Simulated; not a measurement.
**Ga2S3: further runs on the relaxed cell**

An exercise on one series of results from a longer session: the logs are not shown, and one member is left open.

Method: DFT PBE, scalar-relativistic, plane waves, PAW.

### The starting structure

The structure is hexagonal, space group P6_1 (No. 169). Conventional cell: a = 6.573 Å, b = 6.573 Å, c = 18.309 Å, α = 90.00°, β = 90.00°, γ = 120.00°. Ga (site symmetry 1) is surrounded by 4 S at 2.23 to 2.37 Å. Ga (site symmetry 1) has 4 S at 2.23 to 2.36 Å as nearest neighbours. S (site symmetry 1) is surrounded by 3 Ga at 2.34 to 2.37 Å. S (site symmetry 1) has 3 Ga at 2.34 to 2.35 Å as nearest neighbours. S (site symmetry 1) is surrounded by 2 Ga at 2.23 Å.

Coordinates:

```
CELL_PARAMETERS angstrom
6.57340 0.00000 0.00000
-3.28670 5.69273 0.00000
0.00000 0.00000 18.30929
ATOMIC_POSITIONS crystal
Ga 0.34566 0.36688 0.21681
Ga 0.97879 0.34566 0.38348
Ga 0.63312 0.97879 0.55014
Ga 0.65434 0.63312 0.71681
Ga 0.02121 0.65434 0.88348
Ga 0.36688 0.02121 0.05014
Ga 0.67288 0.66868 0.38022
Ga 0.00420 0.67288 0.54689
Ga 0.33132 0.00420 0.71355
Ga 0.32712 0.33132 0.88022
Ga 0.99580 0.32712 0.04689
Ga 0.66868 0.99580 0.21355
S 0.31690 0.33612 0.34433
S 0.98078 0.31690 0.51099
S 0.66388 0.98078 0.67766
S 0.68310 0.66388 0.84433
S 0.01922 0.68310 0.01099
S 0.33612 0.01922 0.17766
S 0.99816 0.34441 0.17503
S 0.65375 0.99816 0.34169
S 0.65559 0.65375 0.50836
S 0.00184 0.65559 0.67503
S 0.34625 0.00184 0.84169
S 0.34441 0.34625 0.00836
S 0.65671 0.67595 0.16805
S 0.98076 0.65671 0.33472
S 0.32405 0.98076 0.50139
S 0.34329 0.32405 0.66805
S 0.01924 0.34329 0.83472
S 0.67595 0.01924 0.00139
```

It is the result of an earlier relaxation at this level (volume 22.84 Å³/atom; gap on the mesh: 1.66 eV).

The first run:

The input, input.yaml:

```yaml
crystal:
  lattice:
    - [6.5733998734, 0.0, 0.0]
    - [-3.2866999367, 5.6927312796, 0.0]
    - [0.0, 0.0, 18.309287776]
  atoms:
    - { symbol: Ga, position: [0.3456623658, 0.3668765715, 0.2168107877] }
    - { symbol: Ga, position: [0.9787857943, 0.3456623658, 0.3834774543] }
    - { symbol: Ga, position: [0.6331234285, 0.9787857943, 0.550144121] }
    - { symbol: Ga, position: [0.6543376342, 0.6331234285, 0.7168107877] }
    - { symbol: Ga, position: [0.0212142057, 0.6543376342, 0.8834774543] }
    - { symbol: Ga, position: [0.3668765715, 0.0212142057, 0.050144121] }
    - { symbol: Ga, position: [0.6728787331, 0.6686807784, 0.3802213349] }
    - { symbol: Ga, position: [0.0041979546, 0.6728787331, 0.5468880016] }
    - { symbol: Ga, position: [0.3313192216, 0.0041979546, 0.7135546682] }
    - { symbol: Ga, position: [0.3271212669, 0.3313192216, 0.8802213349] }
    - { symbol: Ga, position: [0.9958020454, 0.3271212669, 0.0468880016] }
    - { symbol: Ga, position: [0.6686807784, 0.9958020454, 0.2135546682] }
    - { symbol: S, position: [0.3168973483, 0.3361193064, 0.3443282441] }
    - { symbol: S, position: [0.9807780419, 0.3168973483, 0.5109949108] }
    - { symbol: S, position: [0.6638806936, 0.9807780419, 0.6776615774] }
    - { symbol: S, position: [0.6831026517, 0.6638806936, 0.8443282441] }
    - { symbol: S, position: [0.0192219581, 0.6831026517, 0.0109949108] }
    - { symbol: S, position: [0.3361193064, 0.0192219581, 0.1776615774] }
    - { symbol: S, position: [-0.0018405033, 0.3444102844, 0.1750279469] }
    - { symbol: S, position: [0.6537492123, -0.0018405033, 0.3416946136] }
    - { symbol: S, position: [0.6555897156, 0.6537492123, 0.5083612803] }
    - { symbol: S, position: [1.0018405033, 0.6555897156, 0.6750279469] }
    - { symbol: S, position: [0.3462507877, 1.0018405033, 0.8416946136] }
    - { symbol: S, position: [0.3444102844, 0.3462507877, 0.0083612803] }
    - { symbol: S, position: [0.6567105065, 0.6759503394, 0.1680516864] }
    - { symbol: S, position: [0.9807601671, 0.6567105065, 0.3347183531] }
    - { symbol: S, position: [0.3240496606, 0.9807601671, 0.5013850197] }
    - { symbol: S, position: [0.3432894935, 0.3240496606, 0.6680516864] }
    - { symbol: S, position: [0.0192398329, 0.3432894935, 0.8347183531] }
    - { symbol: S, position: [0.6759503394, 0.0192398329, 0.0013850197] }
basis:
  ecutwfc: 420
kpoints:
  mp_grid: { grid: [6, 6, 2] }
hamiltonian:
  xc: pbesol
scf:
  occupations: { method: gaussian, width: 0.02 }
output:
  forces: true
  stress: true
  eigenvalues: true
relax:
  adjacent_minimum: "off"
  f_tol: 0.005
  max_steps: 50
  cell: { stress_tol: 0.05 }
```

The run is started by

```sh
$ dft run input.yaml --threads 8 --pin off --max-ram 22528MiB --backend cpu --events-out ev --progress --plain --runs-dir out
```

Among the steps run: The cell under PBEsol; Relaxing with PBE+D3(BJ); Relaxing with LDA; Relaxing with r2SCAN.

One of the session's tables, all rows but one given; the rest of the session is left out.

It belongs to the step «One structure, several functionals». 

```
functional  a (Å)  b (Å)   c (Å)  volume (Å³/atom)  gap on the mesh (eV)
       PBE  6.573  6.573  18.309             22.84                  1.66
    PBEsol  6.406  6.406  18.011             21.33                  1.74
PBE+D3(BJ)  6.398  6.398  18.077             21.36                  1.77
       LDA      ?      ?       ?                 ?                     ?
    r2SCAN  6.476  6.476  18.141             21.97                  2.31
```

**Question.** Estimate the row for LDA.

The run gave: a (Å): 6.301; b (Å): 6.301; c (Å): 17.830; volume (Å³/atom): 20.44; gap on the mesh (eV): 1.75. In the column «a (Å)» it is the lowest.

Wall time of the runs with 30 atoms in the input, where recorded: PBE cell relaxation, 2.7 min; PBE+D3(BJ) cell relaxation, 3.2 min; LDA cell relaxation, 3.4 min; PBEsol cell relaxation, 3.5 min; r2SCAN cell relaxation, 5.3 min. They ran on 8 threads of Intel Xeon Platinum 8259CL (Skylake/Cascade Lake). This isn't a like-for-like benchmark. The hosts were shared with other jobs. The program was a development build.
